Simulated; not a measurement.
Theory: DFT PBE, scalar-relativistic, plane waves, PAW. All cells share a 420 eV cutoff and Γ-centred k meshes spaced at most about 0.3 Å⁻¹ (about 0.25 or finer for metals, 2π included). No spin polarisation.

All energies are static (0 K, no zero-point motion).

Two forms of HfTe6Mo were relaxed alike.

A.

```
CELL_PARAMETERS angstrom
6.69424 0.00000 0.00000
-3.34712 5.79738 0.00000
0.00000 0.00000 6.12879
ATOMIC_POSITIONS crystal
Hf 0.00000 0.00000 0.00000
Te 0.01219 0.66501 0.72335
Te 0.65282 0.66501 0.27665
Te 0.65282 0.98781 0.72335
Te 0.33499 0.34718 0.72335
Te 0.01219 0.34718 0.27665
Te 0.33499 0.98781 0.27665
Mo 0.33333 0.66667 0.00000
```

B.

```
CELL_PARAMETERS angstrom
10.94011 0.00000 0.00000
-5.47005 9.47441 0.00000
0.00000 0.00000 3.17353
ATOMIC_POSITIONS crystal
Hf 0.00000 0.00000 0.00000
Te 0.87150 0.74301 0.50000
Te 0.25699 0.12850 0.50000
Te 0.87150 0.12850 0.50000
Te 0.44835 0.89670 0.00000
Te 0.10330 0.55165 0.00000
Te 0.44835 0.55165 0.00000
Mo 0.33333 0.66667 0.50000
```

**Question.** Which is lower in energy, and by how much?

**Answer.** B is lower, by 39 meV/atom. A has space group P312 (No. 149), 29.7 Å³/atom and no gap on its mesh; B has space group P-6m2 (No. 187), 41.1 Å³/atom and no gap. In A, Hf has 6 Te at 2.84 Å; Te is surrounded by 1 Mo at 2.73 Å and 1 Hf at 2.84 Å; Mo is surrounded by 6 Te at 2.73 Å. In B, Hf is surrounded by 6 Te at 2.91 Å and 2 Hf at 3.17 Å; Te on its first site has 2 Hf at 2.91 Å and 2 Te at 3.17 Å; Mo has 6 Te at 2.70 Å and 2 Mo at 3.17 Å; 1 more site not described. Both come from invented guesses. The lowest form computed isn't among them: it has space group P3m1 (No. 156), 30.7 Å³/atom and lies 55 meV/atom below the best shown.

No dispersion correction is applied, so the spacing and binding between layers, chains or molecules are poorly described (P-6m2), and this can change margins and order among such cells. These runs have no spin–orbit coupling, which can matter for Hf and Te. Cells relaxed within their symmetry can be saddle points. Some candidate types were left out of the draw beforehand, so a known form may be missing.
